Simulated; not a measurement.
The elements of this relaxed trial crystal are hidden behind letters.

```
lattice vectors (Å)
   2.8781    0.0000    0.0000
  -1.4390    2.4925    0.0000
   0.0000    0.0000   10.2752
fractional positions
X 0.0000 0.0000 0.0000
Z 0.0000 0.0000 0.5000
Z 0.0000 0.0000 0.2621
Z 0.0000 0.0000 0.7379
Q 0.3333 0.6667 0.1483
Q 0.3333 0.6667 0.6187
Q 0.6667 0.3333 0.3813
Q 0.6667 0.3333 0.8517
```

These are results of an electronic-structure code, DFT PBE, scalar-relativistic, plane waves, PAW, not measurements. Settings of the last relaxation (8-atom cell): 420 eV, 18×18×4 k points, Gaussian smearing of 0.10 eV, no spin polarisation.

| Quantity | Value |
| --- | --- |
| Space group | P-3m1 (No. 164) |
| Conventional cell | a = 2.878 Å, c = 10.275 Å |
| Volume per atom | 9.21 Å³ |
| Density | 7.16 g/cm³ |
| Energy over the elements | −0.97 eV/atom |
| Gap on the 18×18×4 mesh of the 8-atom cell | 0 eV (a metal) |

Energies are uncorrected and count from the elements' standard states at the same level.

**Question.** X is a d-block element of period 6, Z is a p-block element of period 3 and Q is a p-block element of period 2. Which elements are they?

**Answer.** X = Ta, Z = Al, Q = N, so the formula is TaAl3N4. Density times volume gives a mean mass of 7.16 × 9.21/1.6605 = 39.7 u per atom, and this set has 39.7 u. Around Ta lie 6 N at 2.25 Å, 2 Al at 2.69 Å and 6 Ta at 2.88 Å; Al on a site of symmetry -3m has 6 N at 2.06 Å; around N on its first site lie 3 Al at 2.03 Å and 3 Ta at 2.25 Å; 2 more sites not described. Other sets within the hints have nearly the same mass, so mass alone doesn't settle it; this one was computed.

These runs have no spin–orbit coupling, which can matter for Ta. A structure relaxed within its symmetry needn't be a true minimum.

Wall times with 8 atoms in the input, where recorded: PBE single point (3 runs), 1.5 to 5.5 s each; PBE cell relaxation (3 runs), 16 to 35 s each. They ran on one thread of Intel Xeon 6975P-C (Granite Rapids). Launch command: `dft run input.yaml --threads 1 --pin off --max-ram 2560MiB --backend cpu --events-out ev --progress --plain --runs-dir out`. This isn't a like-for-like benchmark. The hosts were shared, so the times are rough. The program was a development build.
